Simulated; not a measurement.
These are results of an electronic-structure code, DFT PBE, scalar-relativistic, plane waves, PAW, not measurements. All cells share a 420 eV cutoff and Γ-centred k meshes spaced at most about 0.3 Å⁻¹ (about 0.25 or finer for metals, 2π included). Spin is collinear in cells that carry moments; the others ran without spin or lost their moments.

Each guess is relaxed in cell and atoms at zero pressure, on a coarse mesh first where it starts far from rest and then on a converged one. The steps can't lower the symmetry of the start, but it can rise. Energies are static (0 K, no zero-point motion).

Two unrelaxed guesses for Li₂Ca₃Ru:

A.

```yaml
crystal:
  lattice:
    - [5.25650, 0.00000, 0.00000]
    - [-2.62825, 4.55226, 0.00000]
    - [0.00000, 0.00000, 5.46777]
  atoms:
    - { symbol: Li, position: [0.33333, 0.66667, 0.00000] }
    - { symbol: Li, position: [0.66667, 0.33333, 0.00000] }
    - { symbol: Ca, position: [0.69292, 0.00000, 0.50000] }
    - { symbol: Ca, position: [0.00000, 0.69292, 0.50000] }
    - { symbol: Ca, position: [0.30708, 0.30708, 0.50000] }
    - { symbol: Ru, position: [0.00000, 0.00000, 0.00000] }
```

B.

```yaml
crystal:
  lattice:
    - [5.76064, 0.00000, 0.00000]
    - [-2.88032, 4.98886, 0.00000]
    - [0.00000, 0.00000, 3.47232]
  atoms:
    - { symbol: Li, position: [0.33333, 0.66667, 0.00000] }
    - { symbol: Li, position: [0.66667, 0.33333, 0.00000] }
    - { symbol: Ca, position: [0.50000, 0.00000, 0.50000] }
    - { symbol: Ca, position: [0.00000, 0.50000, 0.50000] }
    - { symbol: Ca, position: [0.50000, 0.50000, 0.50000] }
    - { symbol: Ru, position: [0.00000, 0.00000, 0.00000] }
```

Problem. Which guess leads to the lower structure, and by how much?

Solution. A ends lower, by 0.70 eV/atom. A: P-62m at 21.8 Å³/atom → P-62m at 27.1 Å³/atom; B: P6/mmm at 16.6 Å³/atom → P6/mmm at 31.0 Å³/atom. Counting all near atoms (those within 1.25 times the shortest distance at each site; a plus sign parts nearer from farther groups), the end of A has Li 6+6, Ca 8, Ru 6 and the end of B has Li 6+6, Ca 8, Ru 18. End of A. Conventional cell: a = 6.530 Å, c = 4.401 Å. Li has 6 Ca at 3.19 Å, 3 Li at 3.77 Å and 3 Ru at 3.77 Å; around Ca lie 2 Ru at 2.92 Å, 4 Li at 3.19 Å and 2 Ca at 3.32 Å; Ru has 6 Ca at 2.92 Å. End of B. Conventional cell: a = 6.632 Å, c = 4.889 Å. Around Li lie 6 Ca at 3.10 Å, 3 Li at 3.83 Å and 3 Ru at 3.83 Å; Ca is surrounded by 4 Li at 3.10 Å, 4 Ca at 3.32 Å and 4 Ru at 4.12 Å; Ru is surrounded by 6 Li at 3.83 Å and 12 Ca at 4.12 Å.

Ends held by symmetry can be saddle points. Neither end is the lowest form computed: that has space group Cmmm (No. 65) and lies 47 meV/atom below the better end. Even the lowest of the cells shown lies +0.29 eV/atom against the elements. Another magnetic order may lie lower. Some structure types and database cells were kept out of the candidates from the start, so a known form may be missing.
